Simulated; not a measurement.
**What a trial cell of Mg₂Si relaxes into**

Method: DFT PBE, scalar-relativistic, plane waves, PAW. Cutoff 420 eV, Γ-centred k mesh, Gaussian smearing, no spin polarisation in the final step.

Mg₂Si was placed on the sites of a reported ZrH2 cell (I4/mmm, No. 139), with Si in place of Zr, Mg in place of H, at a guessed volume.

```
Mg Si
1.0
    -2.31635    2.31635    2.92768
     2.31635   -2.31635    2.92768
     2.31635    2.31635   -2.92768
Mg Si
2 1
Cartesian
  0.0000 2.3164 1.4638
  2.3164 0.0000 1.4638
  0.0000 0.0000 0.0000
```

Steps on the 14×14×14 mesh (3 atoms). 4 of 7 steps are shown, and the free energy counts from the last. Trial steps that were taken back and renewals of the plane-wave basis can be among the rows.

```tsv
step	ΔF (meV/atom)	V (Å³/atom)	P (GPa)
1	53.2	20.94	1.63
2	10.4	21.34	0.39
3	0.3	21.35	0.34
7	0.0	21.49	0.00
```

A final relaxation ran on a 14×14×14 mesh. The relaxed crystal, Fm-3m (No. 225):

```cif
data_structure
_symmetry_space_group_name_H-M 'Fm-3m'
_symmetry_Int_Tables_number 225
_cell_length_a 6.3649
_cell_length_b 6.3649
_cell_length_c 6.3649
_cell_angle_alpha 90.000
_cell_angle_beta 90.000
_cell_angle_gamma 90.000
_cell_volume 257.85
loop_
_atom_site_label
_atom_site_type_symbol
_atom_site_symmetry_multiplicity
_atom_site_Wyckoff_symbol
_atom_site_fract_x
_atom_site_fract_y
_atom_site_fract_z
_atom_site_occupancy
Mg1 Mg 8 c 0.25000 0.75000 0.75000 1
Si1 Si 4 a 0.00000 0.00000 0.00000 1
```

```yaml
Volume_per_atom: 21.49 Å³
Density: 1.98 g/cm³
Energy_over_the_elements: -0.161 eV/atom
Gap_on_the_14×14×14_mesh: 0.22 eV
```

The zero of energy is the elements' standard structures at the same level; no fitted shifts are applied.

The final run used a 14×14×14 mesh on its 3-atom cell and 0.10 eV smearing.

Symmetry constrained the relaxation, so the result can be a saddle point.

Cost: 2 runs of about 1.5 core-minutes in all, on Arm Neoverse V1 (shared hosts).